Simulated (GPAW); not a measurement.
# TiC (P-6m2) in GPAW: relaxation of cell and atoms with RPBE

Aim: the relaxation of cell and atoms of TiC with RPBE.

Everything below comes from runs of GPAW 26.7.0. Logs are shortened: lines on timing, memory, paths and dates and some standing lists are left out, and cuts for length are marked. The log counts tension as positive stress, the text compression.

## Step 1: The crystal as given

It takes space group P-6m2 (No. 187, hexagonal). Conventional cell: a = 3.042 Å, b = 3.042 Å, c = 2.698 Å, α = 90.00°, β = 90.00°, γ = 120.00°. Around Ti (site symmetry -6m2) lie 6 C at 2.21 Å. C (site symmetry -6m2) has 6 Ti at 2.21 Å as nearest neighbours.

The cell was built by a generator and needn't be a form met in nature.

## Step 2: Relaxation of cell and atoms, RPBE

run.py reads:

```python
from ase import Atoms
from ase.filters import FrechetCellFilter
from ase.io import write
from ase.optimize import LBFGS
from gpaw import GPAW, PW

atoms = Atoms(['Ti', 'C'],
              cell=[[3.0420856234, 0.0, 0.0],
                    [-1.5210428117, 2.6345234303, 0.0],
                    [0.0, 0.0, 2.69797]],
              scaled_positions=[[0.0, 0.0, 0.5],
                                [0.3333333333, 0.6666666667, 0.0]],
              pbc=True)

calc = GPAW(mode=PW(800),
            xc='RPBE',
            kpts={'size': (10, 10, 10), 'gamma': True},
            occupations={'name': 'fermi-dirac', 'width': 0.05},
            nbands=18,
            convergence={'density': 1e-05, 'forces': 0.0001},
            maxiter=150,
            txt='gpaw.txt')
atoms.calc = calc
opt = LBFGS(FrechetCellFilter(atoms), trajectory='relax.traj', logfile='-')
done = opt.run(fmax=0.02, steps=60)
calc.write('gs.gpw')
write('result.traj', atoms)
print('Converged:', done)
print('Cell:', atoms.cell.cellpar().round(4))
print('Volume:', round(atoms.get_volume(), 4))
print(atoms.get_scaled_positions().round(5))
```

Potentials or basis: the program's PAW data sets (release 1.2.1) made for this functional, pw.

Started as:

```sh
$ OMP_NUM_THREADS=1 python run.py
```

gpaw.txt:

```text
__  _  _
 | _ |_)|_||  |
 |__||  | ||/\| - 26.7.0

Input parameters:
  mode=PW(ecut=800.0),
  convergence={'density': 1e-05, 'forces': 0.0001},
  kpts=MonkhorstPack(size=(10, 10, 10), gamma=True),
  maxiter=150,
  nbands=18,
  occupations=Occupations(name='fermi-dirac', width=0.05),
  xc=XC(name='RPBE')

Diagonalizing LCAO Hamiltonian
Converting LCAO to pw mode

       Ti
         C

Atoms  # Å, Bohr magnetons
|   | symbol |         x |        y |        z |    initial magnetic moments |
|---|--------|-----------|----------|----------|-----------------------------|
| 0 |     Ti |  0.000000 | 0.000000 | 1.348985 | ( 0.0000,  0.0000,  0.0000) |
| 1 |      C | -0.000000 | 1.756349 | 0.000000 | ( 0.0000,  0.0000,  0.0000) |

Unit cell  # Å
| periodic |         x |        y |        z |  lengths |     angles |
|----------|-----------|----------|----------|----------|------------|
|      yes |  3.042086 | 0.000000 | 0.000000 | 3.042086 |  90.000000 |
|      yes | -1.521043 | 2.634523 | 0.000000 | 3.042086 |  90.000000 |
|      yes |  0.000000 | 0.000000 | 2.697970 | 2.697970 | 120.000000 |

Number of symmetries: 12
Symmetry operations  # r_c * U_cc + t_c -> r_c
|    | kind |            matrix            |
|----|------|------------------------------|
|  0 |  σ   |  1, 1, 0,  0,-1, 0,  0, 0, 1 |
|  1 |  C2  |  1, 1, 0,  0,-1, 0,  0, 0,-1 |
|  2 |  E   |  1, 0, 0,  0, 1, 0,  0, 0, 1 |
|  3 |  σ   |  1, 0, 0,  0, 1, 0,  0, 0,-1 |
|  4 |  C3  |  0, 1, 0, -1,-1, 0,  0, 0, 1 |
|  5 |  S3  |  0, 1, 0, -1,-1, 0,  0, 0,-1 |
|  6 |  σ   |  0,-1, 0, -1, 0, 0,  0, 0, 1 |
|  7 |  C2  |  0,-1, 0, -1, 0, 0,  0, 0,-1 |
|  8 |  σ   | -1, 0, 0,  1, 1, 0,  0, 0, 1 |
[... 193 lines left out ...]
No gap
No difference between direct/indirect transitions

Stress tensor  # eV/Ang^3
|         x |         y |         z |
|-----------|-----------|-----------|
| -0.029185 | -0.000000 |  0.000000 |
|  0.000000 | -0.029185 |  0.000000 |
|  0.000000 |  0.000000 | -0.029840 |

Forces  # eV/Ang
|       x |        y |       z |
|---------|----------|---------|
| 0.00000 | -0.00000 | 0.00000 |  # Ti   0
| 0.00000 |  0.00000 | 0.00000 |  # C    1

Interpolating wave functions to new cell

       Ti
         C

Atoms  # Å, Bohr magnetons
|   | symbol |         x |         y |        z |    initial magnetic moments |
|---|--------|-----------|-----------|----------|-----------------------------|
| 0 |     Ti | -0.000000 | -0.000000 | 1.352097 | ( 0.0000,  0.0000,  0.0000) |
| 1 |      C | -0.000000 |  1.760312 | 0.000000 | ( 0.0000,  0.0000,  0.0000) |

Unit cell  # Å
| periodic |         x |        y |        z |  lengths |     angles |
|----------|-----------|----------|----------|----------|------------|
|      yes |  3.048949 | 0.000000 | 0.000000 | 3.048949 |  90.000000 |
|      yes | -1.524475 | 2.640468 | 0.000000 | 3.048949 |  90.000000 |
|      yes |  0.000000 | 0.000000 | 2.704194 | 2.704194 | 120.000000 |

Number of symmetries: 12
Symmetry operations  # r_c * U_cc + t_c -> r_c
|    | kind |            matrix            |
|----|------|------------------------------|
|  0 |  σ   |  1, 1, 0,  0,-1, 0,  0, 0, 1 |
|  1 |  C2  |  1, 1, 0,  0,-1, 0,  0, 0,-1 |
|  2 |  E   |  1, 0, 0,  0, 1, 0,  0, 0, 1 |
|  3 |  σ   |  1, 0, 0,  0, 1, 0,  0, 0,-1 |
|  4 |  C3  |  0, 1, 0, -1,-1, 0,  0, 0, 1 |
|  5 |  S3  |  0, 1, 0, -1,-1, 0,  0, 0,-1 |
|  6 |  σ   |  0,-1, 0, -1, 0, 0,  0, 0, 1 |
|  7 |  C2  |  0,-1, 0, -1, 0, 0,  0, 0,-1 |
|  8 |  σ   | -1, 0, 0,  1, 1, 0,  0, 0, 1 |
[... 190 lines left out ...]
No gap
No difference between direct/indirect transitions

Stress tensor  # eV/Ang^3
|         x |         y |         z |
|-----------|-----------|-----------|
| -0.020379 |  0.000000 |  0.000000 |
|  0.000000 | -0.020379 |  0.000000 |
|  0.000000 |  0.000000 | -0.018828 |

Forces  # eV/Ang
|       x |        y |       z |
|---------|----------|---------|
| 0.00000 | -0.00000 | 0.00000 |  # Ti   0
| 0.00000 |  0.00000 | 0.00000 |  # C    1

Interpolating wave functions to new cell

       Ti
         C

Atoms  # Å, Bohr magnetons
|   | symbol |         x |         y |        z |    initial magnetic moments |
|---|--------|-----------|-----------|----------|-----------------------------|
| 0 |     Ti |  0.000000 | -0.000000 | 1.358324 | ( 0.0000,  0.0000,  0.0000) |
| 1 |      C | -0.000000 |  1.769084 | 0.000000 | ( 0.0000,  0.0000,  0.0000) |

Unit cell  # Å
| periodic |         x |         y |        z |  lengths |     angles |
|----------|-----------|-----------|----------|----------|------------|
|      yes |  3.064143 | -0.000000 | 0.000000 | 3.064143 |  90.000000 |
|      yes | -1.532072 |  2.653626 | 0.000000 | 3.064143 |  90.000000 |
|      yes |  0.000000 |  0.000000 | 2.716648 | 2.716648 | 120.000000 |

Number of symmetries: 12
Symmetry operations  # r_c * U_cc + t_c -> r_c
|    | kind |            matrix            |
|----|------|------------------------------|
|  0 |  σ   |  1, 1, 0,  0,-1, 0,  0, 0, 1 |
|  1 |  C2  |  1, 1, 0,  0,-1, 0,  0, 0,-1 |
|  2 |  E   |  1, 0, 0,  0, 1, 0,  0, 0, 1 |
|  3 |  σ   |  1, 0, 0,  0, 1, 0,  0, 0,-1 |
|  4 |  C3  |  0, 1, 0, -1,-1, 0,  0, 0, 1 |
|  5 |  S3  |  0, 1, 0, -1,-1, 0,  0, 0,-1 |
|  6 |  σ   |  0,-1, 0, -1, 0, 0,  0, 0, 1 |
|  7 |  C2  |  0,-1, 0, -1, 0, 0,  0, 0,-1 |
|  8 |  σ   | -1, 0, 0,  1, 1, 0,  0, 0, 1 |
[... 191 lines left out ...]
No gap
No difference between direct/indirect transitions

Stress tensor  # eV/Ang^3
|         x |         y |        z |
|-----------|-----------|----------|
| -0.002236 | -0.000000 | 0.000000 |
|  0.000000 | -0.002236 | 0.000000 |
|  0.000000 |  0.000000 | 0.003139 |

Forces  # eV/Ang
|        x |       y |       z |
|----------|---------|---------|
| -0.00000 | 0.00000 | 0.00000 |  # Ti   0
| -0.00000 | 0.00000 | 0.00000 |  # C    1

Interpolating wave functions to new cell

       Ti
         C

Atoms  # Å, Bohr magnetons
|   | symbol |         x |         y |        z |    initial magnetic moments |
|---|--------|-----------|-----------|----------|-----------------------------|
| 0 |     Ti |  0.000000 | -0.000000 | 1.358134 | ( 0.0000,  0.0000,  0.0000) |
| 1 |      C | -0.000000 |  1.769621 | 0.000000 | ( 0.0000,  0.0000,  0.0000) |

Unit cell  # Å
| periodic |         x |         y |        z |  lengths |     angles |
|----------|-----------|-----------|----------|----------|------------|
|      yes |  3.065073 | -0.000000 | 0.000000 | 3.065073 |  90.000000 |
|      yes | -1.532537 |  2.654431 | 0.000000 | 3.065073 |  90.000000 |
|      yes |  0.000000 |  0.000000 | 2.716268 | 2.716268 | 120.000000 |

Number of symmetries: 12
Symmetry operations  # r_c * U_cc + t_c -> r_c
|    | kind |            matrix            |
|----|------|------------------------------|
|  0 |  σ   |  1, 1, 0,  0,-1, 0,  0, 0, 1 |
|  1 |  C2  |  1, 1, 0,  0,-1, 0,  0, 0,-1 |
|  2 |  E   |  1, 0, 0,  0, 1, 0,  0, 0, 1 |
|  3 |  σ   |  1, 0, 0,  0, 1, 0,  0, 0,-1 |
|  4 |  C3  |  0, 1, 0, -1,-1, 0,  0, 0, 1 |
|  5 |  S3  |  0, 1, 0, -1,-1, 0,  0, 0,-1 |
|  6 |  σ   |  0,-1, 0, -1, 0, 0,  0, 0, 1 |
|  7 |  C2  |  0,-1, 0, -1, 0, 0,  0, 0,-1 |
|  8 |  σ   | -1, 0, 0,  1, 1, 0,  0, 0, 1 |
[... 189 lines left out ...]
No gap
No difference between direct/indirect transitions

Stress tensor  # eV/Ang^3
|         x |         y |        z |
|-----------|-----------|----------|
| -0.001549 |  0.000000 | 0.000000 |
|  0.000000 | -0.001549 | 0.000000 |
|  0.000000 |  0.000000 | 0.003331 |

Forces  # eV/Ang
|        x |       y |       z |
|----------|---------|---------|
| -0.00000 | 0.00000 | 0.00000 |  # Ti   0
| -0.00000 | 0.00000 | 0.00000 |  # C    1

Interpolating wave functions to new cell

       Ti
         C

Atoms  # Å, Bohr magnetons
|   | symbol |         x |        y |        z |    initial magnetic moments |
|---|--------|-----------|----------|----------|-----------------------------|
| 0 |     Ti |  0.000000 | 0.000000 | 1.356312 | ( 0.0000,  0.0000,  0.0000) |
| 1 |      C | -0.000000 | 1.771768 | 0.000000 | ( 0.0000,  0.0000,  0.0000) |

Unit cell  # Å
| periodic |         x |        y |        z |  lengths |     angles |
|----------|-----------|----------|----------|----------|------------|
|      yes |  3.068792 | 0.000000 | 0.000000 | 3.068792 |  90.000000 |
|      yes | -1.534396 | 2.657651 | 0.000000 | 3.068792 |  90.000000 |
|      yes |  0.000000 | 0.000000 | 2.712625 | 2.712625 | 120.000000 |

Number of symmetries: 12
Symmetry operations  # r_c * U_cc + t_c -> r_c
|    | kind |            matrix            |
|----|------|------------------------------|
|  0 |  σ   |  1, 1, 0,  0,-1, 0,  0, 0, 1 |
|  1 |  C2  |  1, 1, 0,  0,-1, 0,  0, 0,-1 |
|  2 |  E   |  1, 0, 0,  0, 1, 0,  0, 0, 1 |
|  3 |  σ   |  1, 0, 0,  0, 1, 0,  0, 0,-1 |
|  4 |  C3  |  0, 1, 0, -1,-1, 0,  0, 0, 1 |
|  5 |  S3  |  0, 1, 0, -1,-1, 0,  0, 0,-1 |
|  6 |  σ   |  0,-1, 0, -1, 0, 0,  0, 0, 1 |
|  7 |  C2  |  0,-1, 0, -1, 0, 0,  0, 0,-1 |
|  8 |  σ   | -1, 0, 0,  1, 1, 0,  0, 0, 1 |
[... 190 lines left out ...]
No gap
No difference between direct/indirect transitions

Stress tensor  # eV/Ang^3
|        x |        y |        z |
|----------|----------|----------|
| 0.000440 | 0.000000 | 0.000000 |
| 0.000000 | 0.000440 | 0.000000 |
| 0.000000 | 0.000000 | 0.002086 |

Forces  # eV/Ang
|       x |        y |       z |
|---------|----------|---------|
| 0.00000 | -0.00000 | 0.00000 |  # Ti   0
| 0.00000 |  0.00000 | 0.00000 |  # C    1

Interpolating wave functions to new cell

       Ti
         C

Atoms  # Å, Bohr magnetons
|   | symbol |         x |         y |        z |    initial magnetic moments |
|---|--------|-----------|-----------|----------|-----------------------------|
| 0 |     Ti |  0.000000 | -0.000000 | 1.355370 | ( 0.0000,  0.0000,  0.0000) |
| 1 |      C | -0.000000 |  1.772156 | 0.000000 | ( 0.0000,  0.0000,  0.0000) |

Unit cell  # Å
| periodic |         x |        y |        z |  lengths |     angles |
|----------|-----------|----------|----------|----------|------------|
|      yes |  3.069463 | 0.000000 | 0.000000 | 3.069463 |  90.000000 |
|      yes | -1.534732 | 2.658233 | 0.000000 | 3.069463 |  90.000000 |
|      yes |  0.000000 | 0.000000 | 2.710740 | 2.710740 | 120.000000 |

Number of symmetries: 12
Symmetry operations  # r_c * U_cc + t_c -> r_c
|    | kind |            matrix            |
|----|------|------------------------------|
|  0 |  σ   |  1, 1, 0,  0,-1, 0,  0, 0, 1 |
|  1 |  C2  |  1, 1, 0,  0,-1, 0,  0, 0,-1 |
|  2 |  E   |  1, 0, 0,  0, 1, 0,  0, 0, 1 |
|  3 |  σ   |  1, 0, 0,  0, 1, 0,  0, 0,-1 |
|  4 |  C3  |  0, 1, 0, -1,-1, 0,  0, 0, 1 |
|  5 |  S3  |  0, 1, 0, -1,-1, 0,  0, 0,-1 |
|  6 |  σ   |  0,-1, 0, -1, 0, 0,  0, 0, 1 |
|  7 |  C2  |  0,-1, 0, -1, 0, 0,  0, 0,-1 |
|  8 |  σ   | -1, 0, 0,  1, 1, 0,  0, 0, 1 |
[... 189 lines left out ...]
No gap
No difference between direct/indirect transitions

Stress tensor  # eV/Ang^3
|        x |        y |        z |
|----------|----------|----------|
| 0.000361 | 0.000000 | 0.000000 |
| 0.000000 | 0.000361 | 0.000000 |
| 0.000000 | 0.000000 | 0.000709 |

Forces  # eV/Ang
|       x |        y |       z |
|---------|----------|---------|
| 0.00000 | -0.00000 | 0.00000 |  # Ti   0
| 0.00000 |  0.00000 | 0.00000 |  # C    1

# Writing to gs.gpw (mode='')
```

It took 2 min on 1 thread of Arm Neoverse V2, shared host; peak memory 0.26 GiB.

What came out:

| Property | Result |
| --- | --- |
| Free energy | -15.3414 eV |
| Relaxed volume | 11.06 Å³/atom |
| Relaxed cell | a = 3.069 Å, b = 3.069 Å, c = 2.711 Å, α = 90.00°, β = 90.00°, γ = 120.00° |
| Space group after relaxing (to 0.05 Å) | P-6m2 (No. 187) |
| Energy gained by relaxing | 4.2 meV/atom |
| Ionic steps | 6 |
| Pressure after relaxing | -0.1 GPa |
| Band gap on the k mesh | none (metal or under the smearing width) |

The path:
| step | energy change (eV) | largest force (eV/Å) | pressure (GPa) | volume (Å³) |
| --- | --- | --- | --- | --- |
| 1 | 0.0000 | 0.0000 | 4.71 | 21.62 |
| 2 | -0.0041 | 0.0000 | 3.18 | 21.77 |
| 3 | -0.0083 | 0.0000 | 0.07 | 22.09 |
| 4 | -0.0084 | 0.0000 | -0.01 | 22.10 |
| 5 | -0.0085 | 0.0000 | -0.16 | 22.12 |
| 6 | -0.0085 | 0.0000 | -0.08 | 22.12 |

Final structure:
```
Ti C
1.0
     3.06946    0.00000    0.00000
    -1.53473    2.65823    0.00000
     0.00000    0.00000    2.71074
Ti C
1 1
Direct
  0.00000 0.00000 0.50000
  0.33333 0.66667 0.00000
```

Caveat: the real-space grid changes only in steps as the cell moves.
